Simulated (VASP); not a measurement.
# ZnO in VASP: notebook, part 2 of 2

VASP 6.6.1. Earlier steps stand in the parts before.

## Step 4: Single point, PBE+D3(BJ)

This run uses another cell than the first one, of 123.41 Å³/atom, 0.952 times its volume.

INCAR reads:

```
PREC = Accurate
ENCUT = 520
EDIFF = 1E-6
ISMEAR = 0
SIGMA = 0.1
LREAL = False
LASPH = True
NELM = 100
ALGO = Normal
ISIF = 2
LWAVE = False
LCHARG = False
LDIPOL = True
IDIPOL = 3
DIPOL = 0.5 0.5 0.500
GGA = PE
IVDW = 12
NBANDS = 16
```

KPOINTS reads:

```
regular mesh
0
Gamma
  6 6 1
```

POSCAR reads:

```
ZnO
1.0
    3.1904657967      0.0000000000      0.0000000000
   -1.5952328984      2.7630244299      0.0000000000
    0.0000000000      0.0000000000     28.0000000000
Zn O
1 1
Direct
    0.3333333333      0.6666666667      0.5067142857
    0.6666666667      0.3333333333      0.4932857143
```

Potentials or basis: VASP PAW PBE potentials, release 64 (Zn, O).

The run is started by

```console
$ cat potpaw_PBE.64/Zn/POTCAR potpaw_PBE.64/O/POTCAR > POTCAR
$ mpirun -np 1 vasp_std > vasp.out
```

OUTCAR:

```text
PREC = Accurate
   ENCUT = 520
   EDIFF = 1E-6
   ISMEAR = 0
   LREAL = False
   LASPH = True
   NELM = 100
   ISIF = 2
   GGA = PE
   IVDW = 12
 IVDW          = 12

 ion  position               nearest neighbor table
   1  0.333  0.667  0.507-   2 1.88   2 1.88   2 1.88
   2  0.667  0.333  0.493-   1 1.88   1 1.88   1 1.88

  LATTYP: Found a hexagonal cell.
 ALAT       =     3.1904657967
 C/A-ratio  =     8.7761479935

  Lattice vectors:

 A1 = (   3.1904657967,   0.0000000000,   0.0000000000)
 A2 = (  -1.5952328984,   2.7630244299,   0.0000000000)
 A3 = (   0.0000000000,   0.0000000000,  28.0000000000)

Analysis of symmetry for initial positions (statically):
=====================================================================
 Subroutine PRICEL returns:
 Original cell was already a primitive cell.

 Routine SETGRP: Setting up the symmetry group for a
 hexagonal supercell.

 Subroutine GETGRP returns: Found  6 space group operations
 (whereof  6 operations were pure point group operations)
 out of a pool of 24 trial point group operations.

The static configuration has the point symmetry C_3v.

Analysis of symmetry for dynamics (positions and initial velocities):
=====================================================================
 Subroutine PRICEL returns:
 Original cell was already a primitive cell.

 Routine SETGRP: Setting up the symmetry group for a
 hexagonal supercell.

 Subroutine GETGRP returns: Found  6 space group operations
 (whereof  6 operations were pure point group operations)
 out of a pool of 24 trial point group operations.

The dynamic configuration has the point symmetry C_3v.

 Subroutine INISYM returns: Found  6 space group operations
 (whereof  6 operations are pure point group operations),
 and found     1 'primitive' translations

----------------------------------------------------------------------------------------

                                     Primitive cell

  volume of cell :     246.8294
[... 98 lines left out ...]
   AEXX    =    0.0000 exact exchange contribution
   IVDW    =    12    specifies the selected vdW correction
   LEPSILON=     F    determine dielectric tensor
   LRPA    =     F    only Hartree local field effects (RPA)
 non-spin polarized calculation
 Gauss-broadening in eV      SIGMA  =   0.10
  energy-cutoff  :      520.00
  volume of cell :      246.83
 maximum number of plane-waves:      6686
 NGX is ok and might be reduce to    24
   NGX = 11   NGY = 11   NGZ =105

 dipolmoment           0.000000      0.000000      0.000000 electrons x Angstroem

 number of electron      17.9999995 magnetization

 dipolmoment           0.000000      0.000000     -0.112427 electrons x Angstroem

 Free energy of the ion-electron system (eV)
  ---------------------------------------------------
  ext. energy  EPLUGINS =         0.00000000
  ---------------------------------------------------
  free energy    TOTEN  =        -8.24092562 eV

  energy without entropy =       -8.24092562  energy(sigma->0) =       -8.24092562

 E-fermi :  -4.1061     XC(G=0):  -1.5163

 val. band max:       -4.5523506966   @ k =   0.0000   0.0000   0.0000
 cond. band min:      -3.1497424045   @ k =   0.0000   0.0000   0.0000
 fundamental gap:      1.4026082920
 Fermi energy:        -4.1060593674

 k-point     1 :       0.0000    0.0000    0.0000
  band No.  band energies     occupation
      1     -22.3047      2.00000
      2     -10.8286      2.00000
      3     -10.8286      2.00000
      4      -9.7284      2.00000
      5      -9.4384      2.00000
      6      -9.4384      2.00000
[... 110 lines left out ...]
      3     -10.0917      2.00000
      4      -9.9233      2.00000
      5      -9.4294      2.00000
      6      -8.7753      2.00000
[... 8 lines left out ...]
     15       5.9940      0.00000
     16       6.1552      0.00000

------------------------ aborting loop because EDIFF is reached ----------------------------------------

 vacuum level on the upper side and lower side of the slab       (xc-potential included)        -1.139         1.125

 Edisp (eV)   -0.17115

 E8    (eV) :    -0.0686

  FORCE on cell =-STRESS in cart. coord.  units (eV):
  Direction    XX          YY          ZZ          XY          YZ          ZX
  --------------------------------------------------------------------------------------
  -------------------------------------------------------------------------------------
  Total       1.43495     1.43495    -0.37366    -0.00000     0.00000     0.00000
  in kB       9.31428     9.31428    -2.42543    -0.00000     0.00000     0.00000
  external pressure =        5.40 kB  Pullay stress =        0.00 kB

 VOLUME and BASIS-vectors are now :
 -----------------------------------------------------------------------------
  energy-cutoff  :      520.00
  volume of cell :      246.83
      direct lattice vectors                 reciprocal lattice vectors
     3.190465797  0.000000000  0.000000000     0.313433857  0.180961122  0.000000000
    -1.595232898  2.763024430  0.000000000     0.000000000  0.361922243  0.000000000
     0.000000000  0.000000000 28.000000000     0.000000000  0.000000000  0.035714286

 POSITION                                       TOTAL-FORCE (eV/Angst)
 -----------------------------------------------------------------------------------
     -0.00000      1.84202     14.18800        -0.000000      0.000000     -0.943493
      1.59523      0.92101     13.81200         0.000000     -0.000000      0.943493
 -----------------------------------------------------------------------------------
    total drift:                                0.000003     -0.000002     -0.000055

  FREE ENERGIE OF THE ION-ELECTRON SYSTEM (eV)
  ---------------------------------------------------
  free  energy   TOTEN  =        -8.4120757566 eV

  energy  without entropy=       -8.4120757566  energy(sigma->0) =       -8.41207576

 vacuum level on the upper side and lower side of the slab        -0.545         1.763
```

OSZICAR:

```text
N       E                     dE             d eps       ncg     rms          rms(c)
DAV:   1     0.115631002248E+03    0.11563E+03   -0.65299E+03   224   0.813E+02
DAV:   2     0.665284011964E+01   -0.10898E+03   -0.10085E+03   288   0.194E+02
DAV:   3    -0.101637299794E+02   -0.16817E+02   -0.16703E+02   248   0.822E+01
[... 16 lines left out ...]
DAV:  20    -0.824091567150E+01   -0.70334E-05   -0.27950E-07   224   0.948E-03    0.525E-04
DAV:  21    -0.824092290414E+01   -0.72326E-05   -0.26682E-07   224   0.296E-03    0.655E-04
DAV:  22    -0.824092412540E+01   -0.12213E-05   -0.44518E-08   224   0.302E-03    0.169E-04
DAV:  23    -0.824092528213E+01   -0.11567E-05   -0.19072E-08   200   0.121E-03    0.594E-05
DAV:  24    -0.824092561650E+01   -0.33437E-06   -0.50122E-09   224   0.440E-04
   1 F= -.84120758E+01 E0= -.84120758E+01  d E =-.701436E-11
```

stdout:

```text
POSCAR found type information on POSCAR ZnO
 POSCAR found :  2 types and       2 ions
 scaLAPACK will be used
 LDA part: xc-table for (Slater+PW92), standard interpolation
 POSCAR, INCAR and KPOINTS ok, starting setup
 FFT: planning ... GRIDC
 FFT: planning ... GRID_SOFT
 FFT: planning ... GRID
 WAVECAR not read
 entering main loop
```

Run time: 36 s. Hardware: 1 thread of Intel Xeon 6975P-C (Granite Rapids), shared host; peak memory 0.33 GiB.

What came out:

| Item | Value |
| --- | --- |
| Free energy | -8.4121 eV |
| Largest force | 0.943 eV/Å |
| Band gap on the k mesh | 1.40 eV, direct |
| Dispersion energy per atom | -0.086 eV |

Forces in eV/Å, atoms in the order of the input:
```
Zn   0.000  0.000 -0.943
O    0.000  0.000  0.943
```

Expect the measured gap to be larger: semilocal functionals such as PBE lack the derivative discontinuity.

## Step 5: Single point, PBE+D3(BJ) (the lower layer alone in the bilayer's cell)

INCAR reads:

```
PREC = Accurate ; ENCUT = 520
EDIFF = 1E-6 ; ISMEAR = 0
SIGMA = 0.05 ; LREAL = F
LASPH = T ; NELM = 100
ALGO = Normal ; ISIF = 2
LWAVE = F ; LCHARG = T
LDIPOL = T ; IDIPOL = 3
DIPOL = 0.5 0.5 0.257 ; GGA = PE
IVDW = 12 ; LELF = T
LVHAR = T ; LVACPOTAV = T
NBANDS = 16
```

KPOINTS reads:

```
regular mesh
0
Gamma
  9 9 1
```

POSCAR reads:

```
ZnO
1.0
    3.2707357444      0.0000000000      0.0000000000
   -1.6353678722      2.8325402437      0.0000000000
    0.0000000000      0.0000000000     17.5000000000
Zn O
1 1
Direct
    0.3333333333      0.6666666667      0.2571428571
    0.6666666667      0.3333333333      0.2571428571
```

Potentials or basis: VASP PAW PBE potentials, release 64 (Zn, O).

The run is started by

```console
$ cat potpaw_PBE.64/Zn/POTCAR potpaw_PBE.64/O/POTCAR > POTCAR
$ mpirun -np 1 vasp_std > vasp.out
```

OUTCAR:

```text
PREC = Accurate
   ENCUT = 520
   EDIFF = 1E-6
   ISMEAR = 0
   LREAL = F
   LASPH = T
   NELM = 100
   ISIF = 2
   GGA = PE
   IVDW = 12
 IVDW          = 12

 ion  position               nearest neighbor table
   1  0.333  0.667  0.257-   2 1.89   2 1.89   2 1.89
   2  0.667  0.333  0.257-   1 1.89   1 1.89   1 1.89

  LATTYP: Found a hexagonal cell.
 ALAT       =     3.2707357444
 C/A-ratio  =     5.3504781088

  Lattice vectors:

 A1 = (   3.2707357444,   0.0000000000,   0.0000000000)
 A2 = (  -1.6353678722,   2.8325402437,   0.0000000000)
 A3 = (   0.0000000000,   0.0000000000,  17.5000000000)

Analysis of symmetry for initial positions (statically):
=====================================================================
 Subroutine PRICEL returns:
 Original cell was already a primitive cell.

 Routine SETGRP: Setting up the symmetry group for a
 hexagonal supercell.

 Subroutine GETGRP returns: Found 12 space group operations
 (whereof  6 operations were pure point group operations)
 out of a pool of 24 trial point group operations.

The static configuration has the point symmetry C_3v.
[... 155 lines left out ...]
 E-fermi :  -3.9746     XC(G=0):  -2.3004

 val. band max:       -4.2402787675   @ k =   0.0000   0.0000   0.0000
 cond. band min:      -2.5818111978   @ k =   0.0000   0.0000   0.0000
 fundamental gap:      1.6584675697
 Fermi energy:        -3.9745855327

 k-point     1 :       0.0000    0.0000    0.0000
  band No.  band energies     occupation
      1     -21.7843      2.00000
      2     -10.4209      2.00000
      3     -10.4209      2.00000
      4      -9.0445      2.00000
      5      -9.0054      2.00000
      6      -9.0054      2.00000
[... 205 lines left out ...]
      3      -9.5172      2.00000
      4      -9.1739      2.00000
      5      -9.1343      2.00000
      6      -8.3474      2.00000
[... 8 lines left out ...]
     15       6.6010      0.00000
     16       7.0544      0.00000

------------------------ aborting loop because EDIFF is reached ----------------------------------------

 Edisp (eV)   -0.16340

 E8    (eV) :    -0.0656

  FORCE on cell =-STRESS in cart. coord.  units (eV):
  Direction    XX          YY          ZZ          XY          YZ          ZX
  --------------------------------------------------------------------------------------
  -------------------------------------------------------------------------------------
  Total       0.25832     0.25832    -0.02390     0.00000     0.00000    -0.00000
  in kB       2.55271     2.55271    -0.23618     0.00000     0.00000    -0.00000
  external pressure =        1.62 kB  Pullay stress =        0.00 kB

 VOLUME and BASIS-vectors are now :
 -----------------------------------------------------------------------------
  energy-cutoff  :      520.00
  volume of cell :      162.13
      direct lattice vectors                 reciprocal lattice vectors
     3.270735744  0.000000000  0.000000000     0.305741606  0.176519999  0.000000000
    -1.635367872  2.832540244  0.000000000     0.000000000  0.353039997  0.000000000
     0.000000000  0.000000000 17.500000000     0.000000000  0.000000000  0.057142857

 POSITION                                       TOTAL-FORCE (eV/Angst)
 -----------------------------------------------------------------------------------
     -0.00000      1.88836      4.50000         0.000000      0.000000      0.000000
      1.63537      0.94418      4.50000        -0.000000      0.000000      0.000000
 -----------------------------------------------------------------------------------
    total drift:                                0.000009     -0.000005     -0.000036

  FREE ENERGIE OF THE ION-ELECTRON SYSTEM (eV)
  ---------------------------------------------------
  free  energy   TOTEN  =        -8.6412437639 eV

  energy  without entropy=       -8.6412437639  energy(sigma->0) =       -8.64124376

 vacuum level on the upper side and lower side of the slab         0.928         0.929
```

Run time: 28 s. Hardware: 1 thread of AMD EPYC 9R45 (Zen 5), shared host; peak memory 0.25 GiB.

Results:

```yaml
Free_energy: -8.6412 eV
Band_gap_on_the_k_mesh: 1.66 eV, direct
Dispersion_energy_per_atom: -0.082 eV
Ionisation_potential_of_the_upper_face: 5.17 eV
```

Levels at points of the mesh, in eV from the valence-band top:
| k point | band 7 | band 8 | band 9 | band 10 | band 11 | band 12 |
| --- | --- | --- | --- | --- | --- | --- |
| (0.00, 0.00, 0.00) | -2.58 | 0.00 | 0.00 | 1.66 | 4.45 | 5.08 |

## Step 6: Overview

| cell | k mesh | smearing | gap on the mesh (eV) |
| --- | --- | --- | --- |
| P-6m2, 129.7 Å³/atom | 9 × 9 × 1 | gaussian 0.02 eV | 1.66 |
| P3m1, 123.41 Å³/atom | 6 × 6 × 1 | gaussian 0.1 eV | 1.40 |
| the lower layer alone in the bilayer's cell | 9 × 9 × 1 | gaussian 0.05 eV | 1.66 |

Alike in all rows: task single point; level PBE+D3(BJ); potentials or basis VASP PAW PBE potentials, release 64 (Zn, O); no spin polarisation; cutoff (eV) 520.

Total energies depend on the potentials used, so only differences within one code and one set of settings carry meaning.
